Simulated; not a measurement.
**Compressing and expanding AlN/GaN superlattice along [0001] (80 atoms)**

Aim: relax AlN/GaN superlattice along [0001] (80 atoms), then change its volume to read the bulk modulus from the stress.

Main program and level: unnamed code; Kohn-Sham DFT, LDA, PAW (set soft_1), plane waves.

### Step 1. Set-up

The cell holds 80 atoms: 32 Al, 40 N and 8 Ga. Its edges and angles: a = 6.224 Å, b = 6.224 Å, c = 25.177 Å, α = 90.0°, β = 90.0°, γ = 120.0°. It derives from AlN and GaN. Wurtzite lattice with in-plane constant 3.112 Å; 4 periods of AlN and 1 of GaN along [0001], 2 x 2 in-plane cells; the two parts stretched along z by 1.0 and 1.0536; no plane holds both Al and Ga; every coordinate displaced by a Gaussian of 0.02 Å. Regions: AlN, 64 atoms (32 Al and 32 N); GaN, 16 atoms (8 Ga and 8 N).

Structure file:

```xyz
80
Lattice="6.2240 0.0000 0.0000 -3.1120 5.3901 0.0000 0.0000 0.0000 25.1770" Properties=species:S:1:pos:R:3 pbc="T T T"
Al   -0.0012    0.0037    0.0005
N    -0.0002    1.8157    0.6017
Al    0.0134    1.7858    2.4633
N     0.0050    0.0238    3.0681
Al    0.0142    0.0038    4.9851
N    -0.0303    1.7984    5.5558
Al    0.0200    1.7600    7.4728
N    -3.1028    5.3822    8.0433
Al    3.0905    5.3836    9.9694
N    -0.0279    1.8073   10.5318
Al   -0.0227    1.8143   12.4186
N    -3.0759    5.3682   13.0724
Al    3.0924    5.3830   14.9373
N    -0.0223    1.8295   15.5458
Al   -0.0105    1.7731   17.4331
N     3.0844    5.3850   18.0421
Ga    3.0748    5.3816   19.9158
N     0.0037    1.8076   20.5258
Ga    0.0297    1.7731   22.5674
N     0.0094    0.0051   23.1576
Al   -1.5434    2.6964   25.1541
N    -1.5363    4.4946    0.6209
Al   -1.5797    4.5057    2.4729
N     4.6532    2.6799    3.0983
Al   -1.5531    2.7246    5.0206
N    -1.5620    4.4868    5.5495
Al   -1.5614    4.5012    7.4844
N    -1.5278    2.6953    8.0861
Al   -1.5634    2.7210    9.9678
N    -1.5400    4.4960   10.5308
Al   -1.5718    4.5198   12.4657
N     4.6571    2.7108   13.0364
Al    4.6811    2.6572   14.9599
N    -1.5769    4.4802   15.5430
Al   -1.5451    4.4525   17.4293
N     4.6309    2.6633   18.0315
Ga    4.6060    2.6559   19.9301
N    -1.5913    4.5017   20.5742
Ga   -1.5136    4.4794   22.5438
N     4.6584    2.6847   23.1865
Al    3.1213    0.0045   25.1728
N     3.1083    1.8387    0.5985
Al    3.1327    1.7784    2.4769
N    -0.0260    5.3737    3.1214
Al    3.0802    0.0031    5.0087
N     3.0799    1.7925    5.5838
Al    3.0862    1.8037    7.4758
N    -0.0245    5.3443    8.0443
Al    0.0039    5.3808    9.9260
N     3.1147    1.8144   10.5869
Al    3.1072    1.8201   12.4730
N     3.0817    0.0063   13.0797
Al   -0.0102    5.3479   14.9406
N     3.1078    1.7991   15.5682
Al    3.1033    1.7884   17.4623
N    -0.0070    5.3547   18.0011
Ga    0.0065    5.3393   19.9072
N     3.1183    1.7960   20.5480
Ga    3.1319    1.7946   22.5418
N     0.0133    5.3811   23.1800
Al    1.5458    2.6885   25.1745
N     1.5553    4.4838    0.5431
Al    1.5842    4.4690    2.4933
N     1.5523    2.7324    3.1084
Al    1.5214    2.7068    5.0067
N     1.5702    4.4611    5.5792
Al    1.5592    4.4806    7.5045
N     1.5095    2.6883    8.0851
Al    1.5451    2.6846    9.9726
N     1.5552    4.4808   10.5391
Al    1.5713    4.5035   12.4767
N     1.5499    2.7050   13.0168
Al    1.5428    2.6586   14.9199
N     1.5470    4.5080   15.5362
Al    1.5440    4.5098   17.4495
N     1.5703    2.6956   18.0454
Ga    1.5562    2.6714   19.9468
N     1.5532    4.4939   20.5636
Ga    1.5507    4.4658   22.5143
N     1.5604    2.7248   23.1425
```

What the set-up can't give: The cell is under 6 Å thick along two periodic directions, so every atom has periodic images of itself close by, which move with it and show among its neighbours and in g(r).

### Step 2. Single point at the start

The forces at the start show how far the geometry lies from a minimum of this functional.

Contents of input.yaml:

```yaml
crystal:
  lattice:
    - [6.224, 0.0, 0.0]
    - [-3.112, 5.39014, 0.0]
    - [0.0, 0.0, 25.17704]
  atoms:
    - { symbol: Al, position: [0.00015, 0.00069, 2.0e-05] }
    - { symbol: "N", position: [0.1684, 0.33686, 0.0239] }
    - { symbol: Al, position: [0.16781, 0.3313, 0.09784] }
    - { symbol: "N", position: [0.00301, 0.00441, 0.12186] }
    - { symbol: Al, position: [0.00264, 0.00071, 0.198] }
    - { symbol: "N", position: [0.16196, 0.33365, 0.22067] }
    - { symbol: Al, position: [0.16648, 0.32652, 0.29681] }
    - { symbol: "N", position: [0.00074, 0.99853, 0.31947] }
    - { symbol: Al, position: [0.99594, 0.99879, 0.39597] }
    - { symbol: "N", position: [0.16317, 0.33529, 0.41831] }
    - { symbol: Al, position: [0.16466, 0.3366, 0.49325] }
    - { symbol: "N", position: [0.00376, 0.99593, 0.51922] }
    - { symbol: Al, position: [0.99619, 0.99867, 0.59329] }
    - { symbol: "N", position: [0.16613, 0.33941, 0.61746] }
    - { symbol: Al, position: [0.16278, 0.32895, 0.69242] }
    - { symbol: "N", position: [0.99509, 0.99904, 0.71661] }
    - { symbol: Ga, position: [0.99323, 0.99841, 0.79103] }
    - { symbol: "N", position: [0.16828, 0.33536, 0.81526] }
    - { symbol: Ga, position: [0.16925, 0.32895, 0.89635] }
    - { symbol: "N", position: [0.00198, 0.00094, 0.91979] }
    - { symbol: Al, position: [0.00215, 0.50025, 0.99909] }
    - { symbol: "N", position: [0.17009, 0.83385, 0.02466] }
    - { symbol: Al, position: [0.16414, 0.83591, 0.09822] }
    - { symbol: "N", position: [0.99622, 0.49719, 0.12306] }
    - { symbol: Al, position: [0.0032, 0.50547, 0.19941] }
    - { symbol: "N", position: [0.16524, 0.83241, 0.22042] }
    - { symbol: Al, position: [0.16667, 0.83508, 0.29727] }
    - { symbol: "N", position: [0.00455, 0.50004, 0.32117] }
    - { symbol: Al, position: [0.00122, 0.50481, 0.39591] }
    - { symbol: "N", position: [0.16963, 0.83411, 0.41827] }
    - { symbol: Al, position: [0.16672, 0.83853, 0.49512] }
    - { symbol: "N", position: [0.9997, 0.50291, 0.51779] }
    - { symbol: Al, position: [0.99859, 0.49297, 0.59419] }
    - { symbol: "N", position: [0.16223, 0.83119, 0.61735] }
    - { symbol: Al, position: [0.16477, 0.82605, 0.69227] }
    - { symbol: "N", position: [0.99109, 0.4941, 0.71619] }
    - { symbol: Ga, position: [0.98641, 0.49273, 0.7916] }
    - { symbol: "N", position: [0.16192, 0.83518, 0.81718] }
    - { symbol: Ga, position: [0.17232, 0.83103, 0.89541] }
    - { symbol: "N", position: [0.9975, 0.49807, 0.92094] }
    - { symbol: Al, position: [0.50191, 0.00084, 0.99983] }
    - { symbol: "N", position: [0.66997, 0.34112, 0.02377] }
    - { symbol: Al, position: [0.66829, 0.32994, 0.09838] }
    - { symbol: "N", position: [0.49429, 0.99695, 0.12398] }
    - { symbol: Al, position: [0.49518, 0.00058, 0.19894] }
    - { symbol: "N", position: [0.66111, 0.33255, 0.22178] }
    - { symbol: Al, position: [0.66317, 0.33463, 0.29693] }
    - { symbol: "N", position: [0.49181, 0.9915, 0.31951] }
    - { symbol: Al, position: [0.49976, 0.99827, 0.39425] }
    - { symbol: "N", position: [0.66874, 0.33662, 0.4205] }
    - { symbol: Al, position: [0.66807, 0.33768, 0.49541] }
    - { symbol: "N", position: [0.49572, 0.00117, 0.51951] }
    - { symbol: Al, position: [0.49445, 0.99217, 0.59342] }
    - { symbol: "N", position: [0.66621, 0.33377, 0.61835] }
    - { symbol: Al, position: [0.66451, 0.3318, 0.69358] }
    - { symbol: "N", position: [0.49559, 0.99343, 0.71498] }
    - { symbol: Ga, position: [0.49632, 0.99056, 0.79069] }
    - { symbol: "N", position: [0.66762, 0.3332, 0.81614] }
    - { symbol: Ga, position: [0.66967, 0.33295, 0.89533] }
    - { symbol: "N", position: [0.5013, 0.99833, 0.92068] }
    - { symbol: Al, position: [0.49776, 0.49879, 0.9999] }
    - { symbol: "N", position: [0.66582, 0.83186, 0.02157] }
    - { symbol: Al, position: [0.66908, 0.8291, 0.09903] }
    - { symbol: "N", position: [0.50286, 0.50692, 0.12346] }
    - { symbol: Al, position: [0.49553, 0.50218, 0.19886] }
    - { symbol: "N", position: [0.6661, 0.82765, 0.2216] }
    - { symbol: Al, position: [0.66614, 0.83126, 0.29807] }
    - { symbol: "N", position: [0.4919, 0.49875, 0.32113] }
    - { symbol: Al, position: [0.49728, 0.49806, 0.3961] }
    - { symbol: "N", position: [0.66552, 0.83129, 0.4186] }
    - { symbol: Al, position: [0.67021, 0.8355, 0.49556] }
    - { symbol: "N", position: [0.49994, 0.50185, 0.51701] }
    - { symbol: Al, position: [0.49449, 0.49323, 0.5926] }
    - { symbol: "N", position: [0.66673, 0.83634, 0.61708] }
    - { symbol: Al, position: [0.66641, 0.83668, 0.69307] }
    - { symbol: "N", position: [0.50234, 0.5001, 0.71674] }
    - { symbol: Ga, position: [0.49783, 0.4956, 0.79226] }
    - { symbol: "N", position: [0.66641, 0.83373, 0.81676] }
    - { symbol: Ga, position: [0.66341, 0.82852, 0.89424] }
    - { symbol: "N", position: [0.50346, 0.50552, 0.91919] }
kpoints:
  mp_grid: { grid: [3, 3, 1] }
hamiltonian:
  xc: lda
  pseudopotentials: { kind: paw, paw: { folder: soft_1 }, xc_functional: pbe }
scf:
  occupations: { method: fermi_dirac, width: 0.05 }
output:
  forces: true
```

On the command line:

```console
$ dft run input.yaml --threads 8 --pin off --max-ram 15872MiB --backend cpu --events-out ev --progress --plain --runs-dir out
```

Numbers of over 12 decimals in the logs are rounded to 6 here.

Log:

```text
[...]
Pseudopotentials: kind: paw
Pseudopotential: Al, paw, valence charge 3, recommended cutoff 420 eV (normal), soft_1/Al.paw
Pseudopotential: N, paw, valence charge 5, recommended cutoff 420 eV (normal), soft_1/N.paw
Pseudopotential: Ga, paw, valence charge 13, recommended cutoff 420 eV (normal), soft_1/Ga.paw
[... 3 lines on functional and potentials left out ...]
Crystal: 80 atoms, lattice volume = 844.645 Å³
Basis set: ecut = 420 eV, 16549 PW (Γ)
Bands: 280, of which v1, the nominal top of the filled ones, is band 200 counted from 1 (199 counted from 0)
Symmetry: 1 space group operations
Space group: P1 (ITA 1), of the structure as read, at distance tolerance 9.5e-5 Å
k-points: 5 of 9 (time reversal used)
[... 10 lines on functional and potentials left out ...]
Initial density: superposition of atomic densities (chi_scale 0.1, normalization cell, long waves of neutral atoms (reshape's long-wave potential 6.42 eV rms, cloud 1.93 Å wide))
Initial wavefunctions: pseudopotential atomic-orbital guess
[...]
SCF iter   1: F=—  HF=-61182.523831 eV  |F-HF|=—  |Δ(HF+E_count)|=         —  Δρ=1.30e-1  dr2=1.59e2  ethr=3.10e-3  ⟨swp⟩=5.8  Hψ=5659  notcnv=0  defer=65
preconditioner: auto → Resta (q_TF=auto, 2.409 Å⁻¹)  ε∞=3.7  [insulator: Δε(μ)=3.825 eV  Ē_g=15.505 eV  σ=0.050 eV  W_gap=1.00  n_scr=216 (ndim 8)  ℏωp=25.6 eV  f_vac=0.000  D(μ)=0.00/eV (n_scr^D=0)  ε∞_Penn≈3.7]
SCF iter   2: F=—  HF=-61138.454158 eV  |F-HF|=—  |Δ(HF+E_count)|=    4.41e1  Δρ=5.03e-2  dr2=2.32e1  ethr=3.10e-3  ⟨swp⟩=2.8  Hψ=2663  notcnv=0  defer=360
SCF iter   3: F=—  HF=-61130.745450 eV  |F-HF|=—  |Δ(HF+E_count)|=    7.71e0  Δρ=1.50e-2  dr2=1.47e0  ethr=3.10e-3  ⟨swp⟩=3.0  Hψ=2723  notcnv=0  defer=362
SCF iter   4: F=—  HF=-61130.433777 eV  |F-HF|=—  |Δ(HF+E_count)|=   3.12e-1  Δρ=5.68e-3  dr2=1.95e-1  ethr=3.66e-4  ⟨swp⟩=2.4  Hψ=2395  notcnv=0  defer=369
SCF iter   5: F=—  HF=-61130.305446 eV  |F-HF|=—  |Δ(HF+E_count)|=   1.28e-1  Δρ=1.34e-3  dr2=3.91e-2  ethr=4.86e-5  ⟨swp⟩=2.2  Hψ=2046  notcnv=0  defer=129
automatic band count: iteration 5 solves 232 bands in place of 280: the levels show a gap, and the empty bands left out lie too high to hold charge; the band table lists the bands solved (type scf.n_extra_bands for more)
SCF iter   6: F=—  HF=-61130.302416 eV  |F-HF|=—  |Δ(HF+E_count)|=   3.03e-3  Δρ=5.34e-4  dr2=1.08e-2  ethr=9.77e-6  ⟨swp⟩=3.4  Hψ=1676  notcnv=0  defer=129
SCF iter   7: F=—  HF=-61130.300693 eV  |F-HF|=—  |Δ(HF+E_count)|=   1.72e-3  Δρ=1.67e-4  dr2=3.64e-3  ethr=2.70e-6  ⟨swp⟩=5.8  Hψ=2301  notcnv=0  defer=127
[...]
SCF iter  11: F=—  HF=-61130.299647 eV  |F-HF|=—  |Δ(HF+E_count)|=   1.45e-5  Δρ=9.54e-6  dr2=1.16e-6  ethr=1.83e-9  ⟨swp⟩=2.0  Hψ=2031  notcnv=0  defer=125
SCF iter  12: F=-61130.299646 eV  HF=-61130.299646 eV  |F-HF|=7.50e-8  |Δ(HF+E_count)|=   2.83e-7  Δρ=1.84e-6  dr2=9.53e-8  ethr=2.50e-11  ⟨swp⟩=3.0  Hψ=4900  notcnv=0
SCF 1 converged in 12 iterations: F = -61130.299646 eV  dr2 = 9.53e-8
[...]
SCF converged after 12 iterations
Free energy (F): -61130.299646 eV
Harris-Foulkes:  -61130.299646 eV  (|F-HF|=7.50e-8)
Internal energy: -61130.299646 eV  (E = F + TS)
E sigma→0 (E₀):  -61130.299646 eV
Fermi energy:    9.660703 eV
--- Per-component energies (eV) ---
[...]
Σ components = -61130.299646   (vs F -61130.299646, Δ=0.00e0)
--- Forces (eV/Å), atoms counted from 1 ---
  atom   1  Al     0.21246273    -0.14331397    -1.10453126
  atom   2  N      0.02020070    -0.42212566    -0.70436533
  atom   3  Al    -0.27908525     0.83028722     0.98303165
  atom   4  N     -0.14273797    -0.33403021     0.07840009
[...]
atom  80  N      0.19010188    -0.95178606     1.69956068
  max |Σ_I F_I| component: 2.07e-4 eV/Å
```

It took 25 s on 8 threads of Arm Neoverse V2, shared host; peak memory 4.9 GiB.

Reading the cycles: dr2 is the Hartree energy of the density residual (eV), the measure of convergence; HF is the Harris–Foulkes estimate of the energy, which meets the free energy F at convergence.

The r.m.s. force at the start is 0.56 eV/Å.

### Step 3. Cell and atoms relaxed

Cell and atoms are freed together, to release stress as well as forces.

Contents of input.yaml:

```yaml
crystal:
  lattice:
    - [6.224, 0.0, 0.0]
    - [-3.112, 5.39014, 0.0]
    - [0.0, 0.0, 25.17704]
  atoms:
    [... the 80 atom lines of step 2 ...]
kpoints:
  mp_grid: { grid: [3, 3, 1] }
hamiltonian:
  xc: lda
  pseudopotentials: { kind: paw, paw: { folder: soft_1 }, xc_functional: pbe }
scf:
  occupations: { method: fermi_dirac, width: 0.05 }
output:
  forces: true
relax:
  f_tol: 0.05
  max_steps: 150
  cell: {}
```

Log:

```text
[...]
Crystal: 80 atoms, lattice volume = 844.645 Å³
Basis set: ecut = 420 eV, 16549 PW (Γ)
Bands: 280, of which v1, the nominal top of the filled ones, is band 200 counted from 1 (199 counted from 0)
Symmetry: 1 space group operations
[...]
k-points: 5 of 9 (time reversal used)
[...]
SCF iter   1: F=—  HF=-61182.523831 eV  |F-HF|=—  |Δ(HF+E_count)|=         —  Δρ=1.30e-1  dr2=1.59e2  ethr=3.10e-3  ⟨swp⟩=5.8  Hψ=5659  notcnv=0  defer=65
[...]
SCF iter  12: F=-61130.299646 eV  HF=-61130.299646 eV  |F-HF|=7.58e-8  |Δ(HF+E_count)|=   2.84e-7  Δρ=1.85e-6  dr2=9.62e-8  ethr=2.50e-11  ⟨swp⟩=3.0  Hψ=5139  notcnv=0
SCF 1 converged in 12 iterations: F = -61130.299646 eV  dr2 = 9.62e-8
[...]
relax step   1: F+E_penalty+E_count = -61130.29964639 eV  Δ(F+E_penalty+E_count) = +0.000e0 eV  max|allowed force component| = 1.700e0 eV/Å  Δτ_max = 0.0000 Å  P = -2.802 GPa  Ω = 844.645 Å³  (12 SCF iters, dr2 threshold 1.00e-7 eV, accepted)
[...]
relax step   2: F+E_penalty+E_count = -61131.46962949 eV  Δ(F+E_penalty+E_count) = -1.170e0 eV  max|allowed force component| = 9.893e-1 eV/Å  Δτ_max = 0.0618 Å  P = -1.359 GPa  Ω = 836.850 Å³  energy of the carried Pulay correction = +1.805e-2 eV  (8 SCF iters, dr2 threshold 8.00e-6 eV, accepted)
[...]
relax step   3: F+E_penalty+E_count = -61131.91029561 eV  Δ(F+E_penalty+E_count) = -4.407e-1 eV  max|allowed force component| = 1.335e-1 eV/Å  Δτ_max = 0.0523 Å  P = -0.004 GPa  Ω = 830.723 Å³  energy of the carried Pulay correction = +3.235e-2 eV  (8 SCF iters, dr2 threshold 8.00e-6 eV, accepted)
[...]
relax step   4: F+E_penalty+E_count = -61131.91618502 eV  Δ(F+E_penalty+E_count) = -5.889e-3 eV  max|allowed force component| = 3.104e-2 eV/Å  Δτ_max = 0.0103 Å  P = +0.050 GPa  Ω = 830.505 Å³  energy of the carried Pulay correction = +3.287e-2 eV  (7 SCF iters, dr2 threshold 1.11e-6 eV, accepted)
[...]
relax step   5: F+E_penalty+E_count = -61131.91620378 eV  Δ(F+E_penalty+E_count) = -1.877e-5 eV  max|allowed force component| = 6.041e-3 eV/Å  Δτ_max = 0.0031 Å  P = -0.008 GPa  Ω = 830.722 Å³  energy of the carried Pulay correction = +3.236e-2 eV  (8 SCF iters, dr2 threshold 2.43e-8 eV, accepted)
relax step   6: F+E_penalty+E_count = -61131.88426111 eV  Δ(F+E_penalty+E_count) = +3.194e-2 eV  max|allowed force component| = 6.104e-3 eV/Å  Δτ_max = 0.0000 Å  P = -0.075 GPa  Ω = 830.722 Å³  stress off target by 8.19e-2 GPa  SCF on the basis re-selected at this cell (its energy is not comparable with the rows above)  (6 SCF iters)
[...]
relax step   7: F+E_penalty+E_count = -61131.88504093 eV  Δ(F+E_penalty+E_count) = -7.798e-4 eV  max|allowed force component| = 1.418e-3 eV/Å  Δτ_max = 0.0006 Å  P = +0.001 GPa  Ω = 830.425 Å³  energy of the carried Pulay correction = +6.990e-4 eV  (7 SCF iters, dr2 threshold 1.68e-8 eV, accepted)
[...]
relax step   8: F+E_penalty+E_count = -61131.88471178 eV  Δ(F+E_penalty+E_count) = +3.291e-4 eV  max|allowed force component| = 1.421e-3 eV/Å  Δτ_max = 0.0000 Å  P = +0.000 GPa  Ω = 830.425 Å³  stress off target by 1.20e-3 GPa  SCF on the basis re-selected at this cell (its energy is not comparable with the rows above)  (7 SCF iters)
[...]
SCF converged after 7 iterations
Free energy (F): -61131.884712 eV
[...]
Internal energy: -61131.884712 eV  (E = F + TS)
E sigma→0 (E₀):  -61131.884712 eV
Fermi energy:    9.709114 eV
[...]
--- Forces (eV/Å), atoms counted from 1 ---
  atom   1  Al    -0.00014183    -0.00000874    -0.00036850
  atom   2  N     -0.00000012    -0.00006644    -0.00072129
  atom   3  Al    -0.00002854     0.00001097     0.00040707
  atom   4  N      0.00023275     0.00008362    -0.00013943
  atom   5  Al     0.00001743    -0.00010581     0.00019962
  atom   6  N     -0.00013709     0.00004873    -0.00029184
  atom   7  Al    -0.00011296    -0.00038820     0.00030125
  atom   8  N      0.00016835     0.00030725    -0.00027138
  atom   9  Al     0.00002181    -0.00004413     0.00015548
  atom  10  N     -0.00012376    -0.00008607    -0.00018744
  atom  11  Al     0.00000508    -0.00009845     0.00004356
  atom  12  N      0.00010728     0.00006039    -0.00017246
  atom  13  Al     0.00002035     0.00013230     0.00010872
  atom  14  N     -0.00015160    -0.00001800    -0.00031780
[...]
atom  79  Ga    -0.00026521    -0.00006355    -0.00079740
  atom  80  N      0.00017825     0.00014492     0.00040106
  max |Σ_I F_I| component: 6.63e-6 eV/Å
--- Stress (GPa, compression-positive) ---
        0.000738       0.000113      -0.000139
        0.000113       0.000667       0.000066
       -0.000139       0.000066      -0.001192
  P = ⅓ Tr σ = 0.0001 GPa (0.001 kbar)
--- Relaxed structure (6 steps of the walk, 6 accepted, 2 SCFs on fresh bases) ---
  F+E_penalty+E_count = -61131.88471178 eV   max|allowed force component| = 1.421e-3 eV/Å   (the final SCF, on the basis selected at the relaxed cell)
  cell:  # Å, volume = 830.4253 Å³
    - [6.202440, 8.540563469441202e-6, 5.6700602901317796e-6]
    - [-3.101212, 5.371452, -4.252664272613432e-6]
    - [2.2936268433010834e-5, -6.621689072014748e-6, 24.925620]
  atoms:
    - { symbol: Al, position: [-0.00109667, -0.00064843, -0.000718329] }
    - { symbol: N, position: [0.165568, 0.332685, 0.022573] }
    - { symbol: Al, position: [0.165567, 0.332684, 0.098223] }
    - { symbol: N, position: [-0.00110054, -0.000650225, 0.121594] }
[...]
- { symbol: N, position: [0.498897, 0.499350, 0.923569] }
```

Run time: 2.8 min. Hardware: 8 threads; peak memory 4.9 GiB; 22 min of CPU time.

The relaxation converged after 6 steps, with a largest force component of 0.0014 eV/Å.

(Continued in part 2 of 3.)

[Logs are printed without paths, hosts, clocks, repeated set-up lines and the standing remarks that a program may print on its own settings, such as how far it seeks lower states.]

[Hosts, paths, dates, database ids (printed as entryN), source tags and the programs' standing remarks are cut or masked in the printed files.]
